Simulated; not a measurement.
An ordered 4-atom cell of LaYN₂ on the wurtzite lattice (P3m1), relaxed with r2SCAN, was run in a PAW code under altered settings. All numbers are computed, without spin polarisation but where a row says otherwise.

```
Y La N
1.0
     4.05155    0.00000    0.00000
    -2.02578    3.50875    0.00000
     0.00000    0.00000    5.54344
Y La N
1 1 2
Direct
  0.33333 0.66667 0.97675
  0.66667 0.33333 0.46486
  0.33333 0.66667 0.38338
  0.66667 0.33333 0.92500
```

The base run's other keys:
```yaml
kpoints:
  mp_grid: { grid: [6, 6, 2] }
hamiltonian:
  xc: hse06
scf:
  occupations: { method: fixed }
  n_extra_bands: 5
```

It takes 17 iterations with 1519 plane waves at 420 eV and 14 k points, and leaves a mean stress of -0.65 GPa. The gap over this mesh is 2.809 eV. It ran on 4 threads of Arm Neoverse N1, on a shared host.

Outcomes, with energy and stress as changes against the base:

| setting | outcome | ΔF (meV/atom) | Δ mean stress (GPa) | gap on the mesh (eV) | iterations | wall time |
| --- | --- | --- | --- | --- | --- | --- |
| PBE hybrid, exx coeff 1.0, omega 0.3 1/Å | converged | – | -3.8 | 5.188 | 27 | 52 s |
| PBE hybrid, exx coeff 0.4, omega 0.5 1/Å | converged | – | -0.3 | 2.616 | 21 | 46 s |
| scf.eigensolver.kind: dense | cut off | – | – | – | 9 | 2.6 min |

A dash marks a value that wasn't obtained or can't be compared. «Cut off» means the job's short time limit, which needn't be the setting's fault. Stress is positive in compression. The base took 40 s. The base's mesh is coarse for a hybrid, so its own values aren't converged.

- PBE hybrid, exx coeff 1.0, omega 0.3 1/Å. That is 100 % exact exchange, screened with ω = 0.3 1/Å, against HSE06's 25 % screened at 0.208 1/Å. The mean stress moves by -3.8 GPa and the gap on the mesh by +2.379 eV (to 5.188). Totals of different functionals aren't comparable.
- PBE hybrid, exx coeff 0.4, omega 0.5 1/Å. That is 40 % exact exchange, screened with ω = 0.5 1/Å, against HSE06's 25 % screened at 0.208 1/Å. The mean stress moves by -0.3 GPa and the gap on the mesh by -0.194 eV (to 2.616). Totals of different functionals aren't comparable.
- scf.eigensolver.kind: dense. It was cut off at its time limit, after 9 iterations (the base needs 17). Error: SIGTERM received: cancelled by the caller after 5 completed SCF iterations

Spin-orbit coupling is left out.

The stress of a hybrid is loosely converged in these runs.

The meshes of the hybrids are coarse, so their gaps aren't converged to the digits shown.
